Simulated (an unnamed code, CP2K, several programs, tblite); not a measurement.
Energy against volume for YP built on the CsCl prototype, at fixed shape and fractional coordinates, computed by several methods (PBE and r2SCAN, where shown, with plane waves in the unnamed code); the cell shown is that of r2SCAN. The symmetry is Pm-3m (No. 221, cubic); a = 3.476 Å in the conventional setting, 21.00 Å³ an atom. Y has 8 P at 3.01 Å; P has 8 Y at 3.01 Å. Values at 0 K without nuclear motion; spin polarisation is off, and the phase may be a hypothetical one. Energies count from each curve's lowest point; fits are third-order Birch-Murnaghan.

```yaml
crystal:
  lattice:
    - [3.47606, 0.00000, 0.00000]
    - [0.00000, 3.47606, 0.00000]
    - [0.00000, 0.00000, 3.47606]
  atoms:
    - { symbol: Y, position: [0.00000, 0.00000, 0.00000] }
    - { symbol: P, position: [0.50000, 0.50000, 0.50000] }
```

GFN1-xTB (tblite), on the shape of the cell shown, as a cluster of 54 atoms at the zone centre:
```
V (Å³/atom)  E (meV/atom)
     18.481        255.71
     19.741        159.45
     21.001         73.03
     22.261         22.56
     23.521          0.00
```
The lowest point is an end point, so the minimum isn't bracketed.

PBE/DZVP (CP2K), on the shape of the cell shown:
```csv
V (Å³/atom),E (meV/atom)
18.481,100.13
19.741,22.26
21.001,0.00
22.261,20.19
23.521,71.88
```
V₀ = 20.97 Å³ an atom and B₀ = 89 GPa.

light PBE (260 eV, its own mesh), on the shape of the cell shown:

| V (Å³/atom) | E (meV/atom) |
| --- | --- |
| 19.321 | 31.73 |
| 20.161 | 6.50 |
| 21.001 | 0.00 |
| 21.841 | 12.16 |
| 22.681 | 40.38 |
| 23.521 | 79.60 |

The points scatter about a smooth fit, as a low cutoff and a light mesh can make them, so no fit is quoted.

r2SCAN, on the shape of its own relaxed cell:
```tsv
V (Å³/atom)	E (meV/atom)
19.741	23.14
20.371	5.47
21.001	0.00
21.631	5.02
22.261	19.33
```
V₀ = 21.00 Å³ an atom and B₀ = 90 GPa.

PBE/SZV (CP2K), on the shape of the cell shown:
```
V (Å³/atom)  E (meV/atom)
     18.481         96.60
     19.741         16.14
     21.001          0.00
     22.261         30.41
     23.521         94.28
```
V₀ = 20.75 Å³ an atom and B₀ = 103 GPa.

Wall-clock times, where recorded: PBE single point in the unnamed code (6 runs, 2 atoms), 0.26 to 0.34 s each on 2 threads; r2SCAN single point in the unnamed code (5 runs, 2 atoms), 1.1 to 1.4 s each on 2 threads. They ran on Arm Neoverse V2. The times give a sense of scale, and aren't a controlled comparison. The hosts were shared with other jobs. The unnamed code was a development build.
